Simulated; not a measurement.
Computed with an electronic-structure code (plane waves, PAW, 420 eV cutoff): PBE, scalar-relativistic, no spin polarisation, 8×8×8 k-mesh, Gaussian smearing of 0.05 eV; PAW files: the program's generated set soft_2.

A crystal of composition XPd3, relaxed at this level of theory, gives this pattern between 10° and 80°.

Cu Kα1 powder pattern (kinematic, no thermal factors).
2θ (°) (relative intensity): 21.72 (5), 30.91 (4), 38.10 (100), 44.28 (49), 49.84 (3), 54.97 (2), 64.41 (31), 68.84 (1), 73.15 (1), 77.36 (36)

Which lattice and cell does the pattern come from?

Cubic, space group Pm-3m (No. 221), a = 4.088 Å, b = 4.088 Å, c = 4.088 Å, α = 90.00°, β = 90.00°, γ = 90.00°. The line positions fix the lattice at most, not the space group, and lines under 1 % of the strongest aren't listed; this is the group of the computed cell.

The calculation on XPd3, where X is one element, gave:

```json
{
  "Band gap": "zero (metallic)",
  "Density of states at the Fermi level": "about 0.6 states/(eV·atom)",
  "Bader charges": "X 1.62; Pd -0.54 e",
  "f electrons (orthogonalised atomic orbitals)": "X 14.00",
  "Formation energy from the elements (0 K, uncorrected)": "-0.88 eV/atom",
  "Bulk modulus (Birch–Murnaghan)": "134 GPa",
  "Pressure derivative B0′": "5.2"
}
```

Sites: X on 1a, Pd on 3c.

Which element is X?
A. Yb
B. Ta
C. Lu
D. Tm

C. X is Lu, so the compound is LuPd3.

The start was a prototype's sites filled with these elements; the Crystallography Open Database holds the compound in this structure.

Spin–orbit coupling, which matters for such heavy elements, is left out. The relaxed cell is 4 % larger in volume than the cell of this structure in the Crystallography Open Database (16.35 Å³/atom, 1973).

Time and hardware: 8 of the runs behind this (PBE single point; inputs of 4 atoms) took 3.7 to 26 s of wall time each (median 4.5 s), on 2 threads of Arm Neoverse V2. Launch command: `dft run input.yaml --threads 2 --pin off --max-ram 2662MiB --backend cpu --events-out ev --progress --plain --runs-dir out`. The hosts were shared, so the times are rough. The program was a development build.
